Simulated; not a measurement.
# 17O NMR of the central transition in CaH12Cl2O6 at a changed volume

Cell: a measured structure from the Crystallography Open Database (COD), relaxed with PBE at fixed cell and then changed (volume scaled by 0.97, ions relaxed).

Space group P321 (No. 150); a = 7.7964, c = 3.9141 Å, γ = 120.00°.

```csv
site,Wyckoff,site symmetry,x,y,z
Ca,1a,32.,0.0000,0.0000,0.0000
H2,6g,1,0.7648,0.1148,0.5209
H8,6g,1,0.4396,0.1006,0.1024
Cl,2d,3..,0.6667,0.3333,0.4160
O16,3f,.2.,0.7847,0.0000,0.5000
O19,3e,.2.,0.3139,0.0000,0.0000
```

One atom of each set is listed.

Level of theory: DFT, PBE, plane waves and PAW, scalar-relativistic, 420 eV cutoff, Γ-centred 3×3×6 k-points, Fermi–Dirac smearing 0.02 eV.

17O has I = 5/2 and Q = -25.58 mb (Pyykkö 2018); at 21.1 T its Larmor frequency is ν₀ = 121.8 MHz. Only the quadrupole interaction is simulated: positions count from each site's isotropic chemical shift, and J coupling is left out, as are shift anisotropy and dipolar coupling, which fast spinning averages.

(1) Simulate the second-order pattern (fast magic-angle spinning, Gaussian broadening 0.4 kHz) of site O19 (2 H at 0.98 Å, angle 107°; also 1 Ca at 2.45 Å).

Results:

(1) The calculation gives C_Q = 9.17 MHz and η = 0.71, so ν_Q = 1.38 MHz and the centre of gravity lies at -39.7 ppm (-4.84 kHz).

(offset (kHz), height): (-11.82, 0), (-11.42, 1), (-11.02, 7), (-10.62, 8), (-10.23, 9), (-9.83, 15), (-9.43, 21), (-9.03, 23), (-8.63, 24), (-8.23, 25), (-7.83, 27), (-7.43, 29), (-7.03, 32), (-6.63, 37), (-6.23, 65), (-5.83, 100), (-5.43, 80), (-5.03, 74), (-4.63, 82), (-4.24, 86), (-3.84, 67), (-3.44, 56), (-3.04, 50), (-2.64, 45), (-2.24, 42), (-1.84, 39), (-1.44, 36), (-1.04, 34), (-0.64, 32), (-0.24, 22), (0.16, 3), (0.56, 0)

At O19 V_zz stands upright on the plane of its two bonds (within 1°).

Time and hardware: the run behind this (21 atoms in its input) took 28 s of wall time on one thread of AMD EPYC 9R45 (Zen 5). Command: `dft run input.yaml --threads 1 --pin off --max-ram 3072MiB --backend cpu --events-out ev --progress --plain --runs-dir out`. The host was shared, and the program was a development build.
